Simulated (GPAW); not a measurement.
# CuO (Pm-3m) in GPAW: convergence with k mesh

Aim: find how far k mesh must go before the results for CuO settle, at r2SCAN. This setting moves, with any that are tied to it; all else stays.

Program: GPAW 26.7.0. These are calculated values, not measurements. Logs are shortened: lines on timing, memory, paths and dates and some standing lists are left out, and cuts for length are marked. The log counts tension as positive stress, the text compression.

### 1 The crystal as given

Symmetry: Pm-3m, No. 221, cubic system. The conventional cell has a = 2.553 Å, b = 2.553 Å, c = 2.553 Å, α = 90.00°, β = 90.00°, γ = 90.00°. Cu (site symmetry m-3m) has 8 O at 2.21 Å as nearest neighbours. Around O (site symmetry m-3m) lie 8 Cu at 2.21 Å.

Measurements of this composition are mostly on another form, of space group No. 15.

### 2 With k mesh 2 × 2 × 2

Input file run.py:

```python
from ase import Atoms
from ase.dft.bandgap import bandgap
from ase.io import write
from ase.units import GPa
from gpaw import GPAW, PW

atoms = Atoms(['Cu', 'O'],
              cell=[[2.55255061, 0.0, 0.0],
                    [0.0, 2.55255061, 0.0],
                    [0.0, 0.0, 2.55255061]],
              scaled_positions=[[0.0, 0.0, 0.0],
                                [0.5, 0.5, 0.5]],
              pbc=True)

calc = GPAW(mode=PW(800),
            xc='MGGA_X_R2SCAN+MGGA_C_R2SCAN',
            kpts={'size': (2, 2, 2), 'gamma': True},
            occupations={'name': 'fermi-dirac', 'width': 0.05},
            nbands=19,
            convergence={'density': 1e-05, 'energy': 1e-05},
            maxiter=100,
            txt='gpaw.txt')
atoms.calc = calc
energy = atoms.get_potential_energy()
forces = atoms.get_forces()
stress = atoms.get_stress()
calc.write('gs.gpw')
write('result.traj', atoms)
print(f'Energy: {energy:.6f} eV')
print('Forces (eV/A):')
print(forces.round(4))
print('Stress (GPa):', (stress / GPa).round(3))
print('Fermi level:', round(calc.get_fermi_level(), 4), 'eV')
print(f'Gap: {bandgap(calc)[0]:.4f} eV, direct: {bandgap(calc, direct=True)[0]:.4f} eV')
```

Potentials or basis: GPAW PAW data sets (gpaw-data 1.2.1), pw.

Run with:

```console
OMP_NUM_THREADS=1 python run.py
```

Run time: 6.9 s. Hardware: 1 thread of Arm Neoverse V2, shared host; peak memory 0.22 GiB.

Results:

```
Free energy            : -14.8877 eV
Pressure               : 24.7 GPa
Band gap on the k mesh : none (metal or under the smearing width)
```

### 3 With k mesh 3 × 3 × 3

Edit run.py of step 2 so:

```diff
@@ -16,3 +16,3 @@
             xc='MGGA_X_R2SCAN+MGGA_C_R2SCAN',
-            kpts={'size': (2, 2, 2), 'gamma': True},
+            kpts={'size': (3, 3, 3), 'gamma': True},
             occupations={'name': 'fermi-dirac', 'width': 0.05},
```

Potentials or basis: GPAW PAW data sets (gpaw-data 1.2.1), pw.

Run with:

```console
OMP_NUM_THREADS=1 python run.py
```

Run time: 5.9 s. Hardware: 1 thread of Arm Neoverse V2, shared host; peak memory 0.22 GiB.

What came out:

* Free energy: -15.7699 eV
* Pressure: 16.7 GPa
* Band gap on the k mesh: none (metal or under the smearing width)

### 4 With k mesh 4 × 4 × 4

Edit run.py of step 3 so:

```diff
@@ -16,3 +16,3 @@
             xc='MGGA_X_R2SCAN+MGGA_C_R2SCAN',
-            kpts={'size': (3, 3, 3), 'gamma': True},
+            kpts={'size': (4, 4, 4), 'gamma': True},
             occupations={'name': 'fermi-dirac', 'width': 0.05},
```

Run with:

```console
OMP_NUM_THREADS=1 python run.py
```

Wall time 10 s (1 thread of Arm Neoverse V2, shared host); peak memory 0.22 GiB.

What came out:

```
Free energy            : -16.0462 eV
Pressure               : 13.6 GPa
Band gap on the k mesh : none (metal or under the smearing width)
```

### 5 With k mesh 5 × 5 × 5

Edit run.py of step 4 so:

```diff
@@ -16,3 +16,3 @@
             xc='MGGA_X_R2SCAN+MGGA_C_R2SCAN',
-            kpts={'size': (4, 4, 4), 'gamma': True},
+            kpts={'size': (5, 5, 5), 'gamma': True},
             occupations={'name': 'fermi-dirac', 'width': 0.05},
```

Run with:

```console
OMP_NUM_THREADS=1 python run.py
```

It took 13 s on 1 thread of Arm Neoverse V2, shared host; peak memory 0.22 GiB.

Results (log left out):

- Free energy: -16.0147 eV
- Pressure: 14.5 GPa
- Band gap on the k mesh: none (metal or under the smearing width)

### 6 With k mesh 7 × 7 × 7

Edit run.py of step 5 so:

```diff
@@ -16,3 +16,3 @@
             xc='MGGA_X_R2SCAN+MGGA_C_R2SCAN',
-            kpts={'size': (5, 5, 5), 'gamma': True},
+            kpts={'size': (7, 7, 7), 'gamma': True},
             occupations={'name': 'fermi-dirac', 'width': 0.05},
```

Potentials or basis: GPAW PAW data sets (gpaw-data 1.2.1), pw.

Run with:

```console
OMP_NUM_THREADS=1 python run.py
```

It took 21 s on 1 thread of Arm Neoverse V2, shared host; peak memory 0.22 GiB.

It converged, with:

| Property | Result |
| --- | --- |
| Free energy | -16.0360 eV |
| Pressure | 13.9 GPa |
| Band gap on the k mesh | none (metal or under the smearing width) |

### 7 With k mesh 8 × 8 × 8

Edit run.py of step 6 so:

```diff
@@ -16,3 +16,3 @@
             xc='MGGA_X_R2SCAN+MGGA_C_R2SCAN',
-            kpts={'size': (7, 7, 7), 'gamma': True},
+            kpts={'size': (8, 8, 8), 'gamma': True},
             occupations={'name': 'fermi-dirac', 'width': 0.05},
```

Run with:

```console
OMP_NUM_THREADS=1 python run.py
```

It took 34 s on 1 thread of Arm Neoverse V2, shared host; peak memory 0.23 GiB.

Results (log left out):

| Item | Value |
| --- | --- |
| Free energy | -16.0268 eV |
| Pressure | 14.2 GPa |
| Band gap on the k mesh | none (metal or under the smearing width) |

### 8 With k mesh 9 × 9 × 9

Edit run.py of step 7 so:

```diff
@@ -16,3 +16,3 @@
             xc='MGGA_X_R2SCAN+MGGA_C_R2SCAN',
-            kpts={'size': (8, 8, 8), 'gamma': True},
+            kpts={'size': (9, 9, 9), 'gamma': True},
             occupations={'name': 'fermi-dirac', 'width': 0.05},
```

Run with:

```console
OMP_NUM_THREADS=1 python run.py
```

Wall time 35 s (1 thread of Arm Neoverse V2, shared host); peak memory 0.23 GiB.

It converged, with:

```yaml
Free_energy: -16.0222 eV
Pressure: 14.3 GPa
Band_gap_on_the_k_mesh: none (metal or under the smearing width)
```

### 9 With k mesh 11 × 11 × 11

Edit run.py of step 8 so:

```diff
@@ -16,3 +16,3 @@
             xc='MGGA_X_R2SCAN+MGGA_C_R2SCAN',
-            kpts={'size': (9, 9, 9), 'gamma': True},
+            kpts={'size': (11, 11, 11), 'gamma': True},
             occupations={'name': 'fermi-dirac', 'width': 0.05},
```

Potentials or basis: GPAW PAW data sets (gpaw-data 1.2.1), pw.

Run with:

```console
OMP_NUM_THREADS=1 python run.py
```

It took 54 s on 1 thread of Arm Neoverse V2, shared host; peak memory 0.24 GiB.

Results (log left out):

```yaml
Free_energy: -16.0239 eV
Pressure: 14.2 GPa
Band_gap_on_the_k_mesh: none (metal or under the smearing width)
```

### 10 With k mesh 14 × 14 × 14

Edit run.py of step 9 so:

```diff
@@ -16,3 +16,3 @@
             xc='MGGA_X_R2SCAN+MGGA_C_R2SCAN',
-            kpts={'size': (11, 11, 11), 'gamma': True},
+            kpts={'size': (14, 14, 14), 'gamma': True},
             occupations={'name': 'fermi-dirac', 'width': 0.05},
```

Potentials or basis: GPAW PAW data sets (gpaw-data 1.2.1), pw.

Run with:

```console
OMP_NUM_THREADS=1 python run.py
```

gpaw.txt:

```text
__  _  _
 | _ |_)|_||  |
 |__||  | ||/\| - 26.7.0

Input parameters:
  mode=PW(ecut=800.0),
  convergence={'density': 1e-05, 'energy': 1e-05},
  kpts=MonkhorstPack(size=(14, 14, 14), gamma=True),
  maxiter=100,
  nbands=19,
  occupations=Occupations(name='fermi-dirac', width=0.05),
  xc=XC(name='MGGA_X_R2SCAN+MGGA_C_R2SCAN')

Diagonalizing LCAO Hamiltonian
Converting LCAO to pw mode
   .-----.
  /|     |
 * |     |
 | .-O---.
 |/     /
 Cu----*

Atoms  # Å, Bohr magnetons
|   | symbol |        x |        y |        z |    initial magnetic moments |
|---|--------|----------|----------|----------|-----------------------------|
| 0 |     Cu | 0.000000 | 0.000000 | 0.000000 | ( 0.0000,  0.0000,  0.0000) |
| 1 |      O | 1.276275 | 1.276275 | 1.276275 | ( 0.0000,  0.0000,  0.0000) |

Unit cell  # Å
| periodic |        x |        y |        z |  lengths |    angles |
|----------|----------|----------|----------|----------|-----------|
|      yes | 2.552551 | 0.000000 | 0.000000 | 2.552551 | 90.000000 |
|      yes | 0.000000 | 2.552551 | 0.000000 | 2.552551 | 90.000000 |
|      yes | 0.000000 | 0.000000 | 2.552551 | 2.552551 | 90.000000 |

Number of symmetries: 48
Symmetry operations  # r_c * U_cc + t_c -> r_c
|    | kind |            matrix            |
|----|------|------------------------------|
|  0 |  E   |  1, 0, 0,  0, 1, 0,  0, 0, 1 |
|  1 |  σ   |  1, 0, 0,  0, 1, 0,  0, 0,-1 |
|  2 |  σ   |  1, 0, 0,  0, 0, 1,  0, 1, 0 |
|  3 |  C4  |  1, 0, 0,  0, 0, 1,  0,-1, 0 |
|  4 |  C4  |  1, 0, 0,  0, 0,-1,  0, 1, 0 |
|  5 |  σ   |  1, 0, 0,  0, 0,-1,  0,-1, 0 |
|  6 |  σ   |  1, 0, 0,  0,-1, 0,  0, 0, 1 |
|  7 |  C2  |  1, 0, 0,  0,-1, 0,  0, 0,-1 |
|  8 |  σ   |  0, 1, 0,  1, 0, 0,  0, 0, 1 |
|  9 |  C2  |  0, 1, 0,  1, 0, 0,  0, 0,-1 |
| 10 |  C3  |  0, 1, 0,  0, 0, 1,  1, 0, 0 |
| 11 |  S6  |  0, 1, 0,  0, 0, 1, -1, 0, 0 |
| 12 |  S6  |  0, 1, 0,  0, 0,-1,  1, 0, 0 |
| 13 |  C3  |  0, 1, 0,  0, 0,-1, -1, 0, 0 |
| 14 |  C4  |  0, 1, 0, -1, 0, 0,  0, 0, 1 |
| 15 |  S4  |  0, 1, 0, -1, 0, 0,  0, 0,-1 |
| 16 |  C3  |  0, 0, 1,  1, 0, 0,  0, 1, 0 |
| 17 |  S6  |  0, 0, 1,  1, 0, 0,  0,-1, 0 |
| 18 |  σ   |  0, 0, 1,  0, 1, 0,  1, 0, 0 |
| 19 |  C4  |  0, 0, 1,  0, 1, 0, -1, 0, 0 |
| 20 |  C2  |  0, 0, 1,  0,-1, 0,  1, 0, 0 |
| 21 |  S4  |  0, 0, 1,  0,-1, 0, -1, 0, 0 |
| 22 |  S6  |  0, 0, 1, -1, 0, 0,  0, 1, 0 |
| 23 |  C3  |  0, 0, 1, -1, 0, 0,  0,-1, 0 |
| 24 |  S6  |  0, 0,-1,  1, 0, 0,  0, 1, 0 |
| 25 |  C3  |  0, 0,-1,  1, 0, 0,  0,-1, 0 |
| 26 |  C4  |  0, 0,-1,  0, 1, 0,  1, 0, 0 |
| 27 |  σ   |  0, 0,-1,  0, 1, 0, -1, 0, 0 |
| 28 |  S4  |  0, 0,-1,  0,-1, 0,  1, 0, 0 |
| 29 |  C2  |  0, 0,-1,  0,-1, 0, -1, 0, 0 |
| 30 |  C3  |  0, 0,-1, -1, 0, 0,  0, 1, 0 |
| 31 |  S6  |  0, 0,-1, -1, 0, 0,  0,-1, 0 |
| 32 |  C4  |  0,-1, 0,  1, 0, 0,  0, 0, 1 |
| 33 |  S4  |  0,-1, 0,  1, 0, 0,  0, 0,-1 |
| 34 |  S6  |  0,-1, 0,  0, 0, 1,  1, 0, 0 |
| 35 |  C3  |  0,-1, 0,  0, 0, 1, -1, 0, 0 |
| 36 |  C3  |  0,-1, 0,  0, 0,-1,  1, 0, 0 |
| 37 |  S6  |  0,-1, 0,  0, 0,-1, -1, 0, 0 |
| 38 |  σ   |  0,-1, 0, -1, 0, 0,  0, 0, 1 |
| 39 |  C2  |  0,-1, 0, -1, 0, 0,  0, 0,-1 |
| 40 |  σ   | -1, 0, 0,  0, 1, 0,  0, 0, 1 |
| 41 |  C2  | -1, 0, 0,  0, 1, 0,  0, 0,-1 |
| 42 |  C2  | -1, 0, 0,  0, 0, 1,  0, 1, 0 |
| 43 |  S4  | -1, 0, 0,  0, 0, 1,  0,-1, 0 |
| 44 |  S4  | -1, 0, 0,  0, 0,-1,  0, 1, 0 |
| 45 |  C2  | -1, 0, 0,  0, 0,-1,  0,-1, 0 |
| 46 |  C2  | -1, 0, 0,  0,-1, 0,  0, 0, 1 |
| 47 |  i   | -1, 0, 0,  0,-1, 0,  0, 0,-1 |

BZ-sampling:
  Number of BZ points: 2744
  Number of IBZ points: 120

  Monkhorst-Pack size: [14, 14, 14]
  Monkhorst-Pack shift: [0.03571428571428571, 0.03571428571428571, 0.03571428571428571]

K-points  # in reciprocal-cell coordinates
|     |                                coordinates |     weight |
|-----|--------------------------------------------|------------|
|   0 | (  0.00000000,   0.00000000,   0.00000000) | 0.00036443 |
|   1 | (  0.07142857,   0.00000000,   0.00000000) | 0.00218659 |
|   2 | (  0.07142857,   0.07142857,   0.00000000) | 0.00437318 |
|   3 | (  0.07142857,   0.07142857,   0.07142857) | 0.00291545 |
|   4 | (  0.14285714,   0.00000000,   0.00000000) | 0.00218659 |
|   5 | (  0.14285714,   0.07142857,   0.00000000) | 0.00874636 |
|   6 | (  0.14285714,   0.07142857,   0.07142857) | 0.00874636 |
|   7 | (  0.14285714,   0.14285714,   0.00000000) | 0.00437318 |
|   8 | (  0.14285714,   0.14285714,   0.07142857) | 0.00874636 |
|   9 | (  0.14285714,   0.14285714,   0.14285714) | 0.00291545 |
| ... |                                            |            |
| 119 | (  0.50000000,   0.50000000,   0.50000000) | 0.00036443 |

Plane wave coefficients: 876
Cutoff: 800.0 eV

Spin-components: 1 (collinear spins)
Bands:           19
Projectors:      11
Spin-degeneracy: 2
Datatype:        complex128

Parallelization:
  kpt:    1
  domain: 1
  band:   1

Density:
  Valence electrons: 17.0
  Components: 1
  Grid points: [18 18 18]
  Charge: 0.0  # |e|

Potential:
  Grid points: [18 18 18]

species:
  Cu:
    name:    Copper
    Z:       29.0
    valence: 11
    core:    18
    charge:  0.0  # [|e|]
    compensation charges:
      type: gauss
      rc: 0.33  # [Å]
      lmax: 2
    cutoffs:
      filter: 2.06  # [Å]
      core: 2.43  # [Å]
    projectors
    | kind |    occ | energy [eV] | rcut [Å] |
    |------|--------|-------------|----------|
    |   4s |  1.000 |      -4.609 |    1.164 |
    |   4p |  0.000 |      -0.698 |    1.164 |
    |   3d | 10.000 |      -5.039 |    1.058 |
    |    s |        |      22.603 |    1.164 |
    |    p |        |      26.513 |    1.164 |
    |    d |        |      22.172 |    1.058 |

    Using partial waves for Cu as LCAO basis

  O:
    name:    Oxygen
    Z:       8.0
    valence: 6
    core:    2
    charge:  0.0  # [|e|]
    compensation charges:
      type: gauss
      rc: 0.21  # [Å]
      lmax: 2
    cutoffs:
      filter: 1.17  # [Å]
      core: 0.83  # [Å]
    projectors
    | kind |    occ | energy [eV] | rcut [Å] |
    |------|--------|-------------|----------|
    |   2s |  2.000 |     -23.961 |    0.688 |
    |   2p |  4.000 |      -9.029 |    0.598 |
    |    s |        |       3.251 |    0.688 |
    |    p |        |      18.182 |    0.598 |
    |    d |        |       0.000 |    0.619 |

    Using partial waves for O as LCAO basis

Reference energy: -47062.304142  # eV

eigensolver:
  PPCG
  Converge bands: occupied
  niter=2

density mixing:
  MSR1-Mixer
  Pratt-step length: 0.05
  Maximum mixing coefficient: 0.75
  Old densities: 10
  SVD Regularization: 0.005
  Good broyden scale: 1.0
  Trust region scale: 1.0
  Backstep threshold: 4.0
  History deletion threshold: 6.0
  Fourier metric: weight=20.0, sigma=0.015

occupation numbers:
  Fermi-Dirac:
    width: 0.0500  # eV

poisson solver:
  ecut: 6400.0  # eV

xc functional:
  name: MGGA_X_R2SCAN+MGGA_C_R2SCAN with 2 nearest neighbor stencil

convergence criteria:
- Maximum integral of absolute [dens]ity change: 1e-05 electrons / valence electron
- Maximum [total energy] change in last 3 cyles: 1e-05 eV / valence electron
- Maximum integral of absolute [eigenst]ate change: 4e-08 eV^2 / valence electron
maximum number of iterations: 100

SCF iterations
|iter     | |      energy | eigst |  dens |
|---------|-|-------------|-------|-------|
|iter:   1| |  -21.284038 | -0.07 |       |
|iter:   2| |  -17.317965 | -1.53 | -0.90 |
|iter:   3| |  -15.990578 | -1.86 | -0.99 |
|iter:   4| |  -16.010331 | -2.76 | -1.51 |
|iter:   5| |  -16.027394 | -2.92 | -1.67 |
|iter:   6| |  -16.013540 | -3.34 | -1.87 |
|iter:   7| |  -16.013762 | -4.81 | -3.07 |
|iter:   8| |  -16.013838 | -5.74 | -3.30 |
|iter:   9| |  -16.013813c| -6.96 | -3.55 |
|iter:  10| |  -16.013813c| -8.54c| -4.51 |
|iter:  11| |  -16.013814c| -8.97c| -4.81 |
|iter:  12| |  -16.013814c| -8.76c| -5.20c|

Converged in 12 steps
Energy contributions relative to reference atoms: (reference = -47062.304142)

Energy contributions:
  Kinetic:          17.093087
  Coulomb:         -15.873238
  Zero:              0.213646
  External:          0.000000
  Xc:              -17.436645
  Entropy:          -0.021326
  Spinorbit:         0.000000
  ----------------------------
  Free energy:     -16.024477
  Extrapolated:    -16.013814

dipole moment: (-5.424849, -5.424849, -5.424849)  # |e|*Ang

Fermi level: 8.422
Eigenvalues  # (at kpt = [0.000, 0.000, 0.000])
| band index |      eig [eV] | occ [0-2] |
|------------|---------------|-----------|
|          0 |       -12.734 |     2.000 |
|          1 |         4.679 |     2.000 |
|          2 |         4.679 |     2.000 |
|          3 |         6.203 |     2.000 |
|          4 |         6.203 |     2.000 |
|          5 |         6.203 |     2.000 |
[... 9 lines left out ...]
|         15 |        44.509 |     0.000 |
|         16 |        44.551 |     0.000 |
|        ... |               |           |
|         18 |        44.551 |     0.000 |

No gap
No difference between direct/indirect transitions

Forces  # eV/Ang
|       x |       y |       z |
|---------|---------|---------|
| 0.00000 | 0.00000 | 0.00000 |  # Cu   0
| 0.00000 | 0.00000 | 0.00000 |  # O    1

Stress tensor  # eV/Ang^3
|         x |         y |         z |
|-----------|-----------|-----------|
| -0.088637 |  0.000000 |  0.000000 |
|  0.000000 | -0.088637 |  0.000000 |
|  0.000000 |  0.000000 | -0.088637 |

# Writing to gs.gpw (mode='')
```

stdout:

```text
Energy: -16.013814 eV
Forces (eV/A):
[[0. 0. 0.]
 [0. 0. 0.]]
Stress (GPa): [-14.201 -14.201 -14.201   0.      0.      0.   ]
Fermi level: 8.4221 eV
Gap: 0.0000 eV, direct: 0.0000 eV
```

Run time: 1.9 min. Hardware: 1 thread of Arm Neoverse V2, shared host; peak memory 0.27 GiB.

What came out:

* Free energy: -16.0245 eV
* Pressure: 14.2 GPa
* Band gap on the k mesh: none (metal or under the smearing width)

### 11 Result

| k mesh | energy less the tightest run, at zero smearing (meV/atom) | pressure (GPa) | SCF cycles | CPU time (s) | peak memory (GiB) |
| --- | --- | --- | --- | --- | --- |
| 2 × 2 × 2 | 579.51 | 24.70 | 14 | 6.9 | 0.22 |
| 3 × 3 × 3 | 131.09 | 16.75 | 11 | 5.9 | 0.22 |
| 4 × 4 × 4 | -10.18 | 13.57 | 11 | 10 | 0.22 |
| 5 × 5 × 5 | 8.90 | 14.52 | 13 | 13 | 0.22 |
| 7 × 7 × 7 | -7.82 | 13.91 | 12 | 21 | 0.22 |
| 8 × 8 × 8 | -1.52 | 14.16 | 12 | 34 | 0.23 |
| 9 × 9 × 9 | 2.14 | 14.34 | 12 | 35 | 0.23 |
| 11 × 11 × 11 | 0.63 | 14.23 | 12 | 54 | 0.24 |
| 14 × 14 × 14 | 0.00 | 14.20 | 12 | 110 | 0.27 |

Against the tightest run, the energy stays within 1 meV/atom from 11 × 11 × 11 on; the pressure stays within 0.1 GPa from 11 × 11 × 11 on. Meshes of other sizes hit other points, so gaps and Fermi surfaces needn't settle smoothly. The tightest run that finished is the yardstick and may itself not be fully converged.

Caveats: with this Cu data set, volumes or pressures lay over 1.5 % or 2 GPa off other programs in two to four cells of ten; the PAW data sets were made with another functional, which shifts forces and pressure a little; an odd number of electrons without spin polarisation forces a metal; a magnetic or distorted state may lie lower; the run has no spin polarisation; semilocal functionals often make such compounds metallic where correlation or magnetic order opens a gap, which also shifts bond lengths.
